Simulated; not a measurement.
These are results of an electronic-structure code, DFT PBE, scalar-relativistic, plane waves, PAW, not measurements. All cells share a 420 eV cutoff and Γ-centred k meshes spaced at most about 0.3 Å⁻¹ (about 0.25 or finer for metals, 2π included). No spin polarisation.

Each guess is relaxed in cell and atoms at zero pressure, on a coarse mesh first where it starts far from rest and then on a converged one. The steps can't lower the symmetry of the start, but it can rise. Energies are static (0 K, no zero-point motion).

Two unrelaxed guesses for Li₅NO:

A.

```yaml
crystal:
  lattice:
    - [3.34345, 0.00000, 0.00000]
    - [0.00000, 3.34345, 0.00000]
    - [0.00000, 0.00000, 5.96038]
  atoms:
    - { symbol: Li, position: [0.00000, 0.50000, 0.29021] }
    - { symbol: Li, position: [0.00000, 0.50000, 0.70979] }
    - { symbol: Li, position: [0.50000, 0.00000, 0.29021] }
    - { symbol: Li, position: [0.50000, 0.00000, 0.70979] }
    - { symbol: Li, position: [0.00000, 0.00000, 0.00000] }
    - { symbol: N, position: [0.50000, 0.50000, 0.00000] }
    - { symbol: O, position: [0.00000, 0.00000, 0.50000] }
```

B.

```yaml
crystal:
  lattice:
    - [3.55382, 0.00000, 0.00000]
    - [0.00000, 3.55382, 0.00000]
    - [0.00000, 0.00000, 5.70958]
  atoms:
    - { symbol: Li, position: [0.50000, 0.50000, 0.00000] }
    - { symbol: Li, position: [0.00000, 0.50000, 0.69300] }
    - { symbol: Li, position: [0.50000, 0.00000, 0.30700] }
    - { symbol: Li, position: [0.00000, 0.50000, 0.30700] }
    - { symbol: Li, position: [0.50000, 0.00000, 0.69300] }
    - { symbol: N, position: [0.00000, 0.00000, 0.00000] }
    - { symbol: O, position: [0.00000, 0.00000, 0.50000] }
```

Task: Do they relax into the same structure? If not, which is lower?

Result: No. A ends lower, by 0.31 eV/atom. A: P4/mmm at 9.5 Å³/atom → P4/mmm at 8.1 Å³/atom; B: P4/mmm at 10.3 Å³/atom → P4/mmm at 9.0 Å³/atom. Counting Li atoms around N and O (those within 1.25 times the shortest such distance or 1.15 times the sum of covalent radii; a plus sign parts nearer from farther groups), the end of A has N 8+4, O 8+2 and the end of B has N 12, O 8. End of A. Conventional cell: a = 3.378 Å, c = 4.969 Å. Li on a site of symmetry 2mm has 2 O at 2.02 Å, 2 N at 2.17 Å, 3 Li at 2.17–2.23 Å, 4 Li at 2.39 Å and 1 Li at 2.74 Å; N is surrounded by 8 Li at 2.17 Å and 4 Li at 2.39 Å; around O lie 8 Li at 2.02 Å and 2 Li at 2.48 Å; 1 more site not described. End of B. Conventional cell: a = 3.237 Å, c = 5.985 Å. Li on a site of symmetry 4/mmm has 4 N at 2.29 Å and 8 Li at 2.40 Å; N is surrounded by 12 Li at 2.29–2.40 Å; O is surrounded by 8 Li at 2.02 Å; 1 more site not described.

Ends held by symmetry can be saddle points.
